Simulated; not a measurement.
Method: r2SCAN, no spin polarisation; PAW, plane waves to 500 eV, 4×3×3 (shifted by 0, 0, 0.5 steps) mesh, fermi-dirac occupations (width 0.0846 eV), atoms fixed.

Computed maps in the lattice plane spanned by a (left to right, 6.91 Å, 21 points from zero) and b (bottom to top, 7.13 Å, 22 points from zero), 63° apart, at height 0.652 along c. The fields are smooth PAW ones with compensation charges, not the true ones near nuclei.

Valence density. Digits on a logarithmic scale: 0 up to 0.03 e/Å³, each further digit a factor of 1.6, 9 from 1.3 e/Å³ up:
```
653112345667999998787
875211345667899998999
996421245677778888999
997531235666666667899
998631124566655456799
998642012455544334579
777532001234433222456
565431100112222111234
344322221111111111123
222222334321100112222
321123556553210123444
432124678875421124555
643234689998642124566
764334689999753223567
765323579999964223467
665322468999975312356
554322346899875311234
333211135678875321112
122111123567876431111
110001123468997643221
210001233469999765443
431001344568999976665
```

ELF. Ten even steps from '0' (0.02) to '9' (0.88):
```
995002687666411378789
998301688767642478768
799700489877765578733
289830179987664457851
479850048998754236885
889850005899863113799
999740000478864101589
998620000013542000148
565200000000010000002
011000245420000001110
100004677875100012332
320027888899720013444
432028997689971013444
443117997238995003445
443205998205998102445
444201799624888300344
444300378876777400134
343200025778876300002
011000001468876300000
000000001246666421110
200000222345324654565
850002565455211577789
```

Question: The cell is TlAsAuSe₃. Which atoms lie within 0.2 Å of this plane, and where (fractions of a and b)?

Answer: As at (0.64, 0.98), Se at (0.98, 0.81), Se at (0.46, 0.33). The whole cell:
```
CELL_PARAMETERS angstrom
5.92919 3.54505 -0.07658
6.05342 -3.75721 -0.15646
-1.69683 -3.69775 -7.12812
ATOMIC_POSITIONS crystal
Tl 0.05968 0.29587 0.79328
Tl 0.95893 0.72726 0.24461
Au 0.27596 0.72543 0.00772
Au 0.74614 0.23912 0.98925
As 0.36008 0.04691 0.35631
As 0.64129 0.97922 0.65200
Se 0.42185 0.21701 0.19000
Se 0.57329 0.78625 0.79658
Se 0.98364 0.81215 0.67245
Se 0.50829 0.66542 0.29657
Se 0.00334 0.17888 0.29697
Se 0.46204 0.32793 0.65455
```

Origin: a known structure type with other elements, at an estimated volume, so it need not be a known compound. Caveats: atoms or cell far from equilibrium.

Run time: the run behind this (12 atoms in its input) took 76 s of wall time on one thread (processor not recorded). The program was a development build.
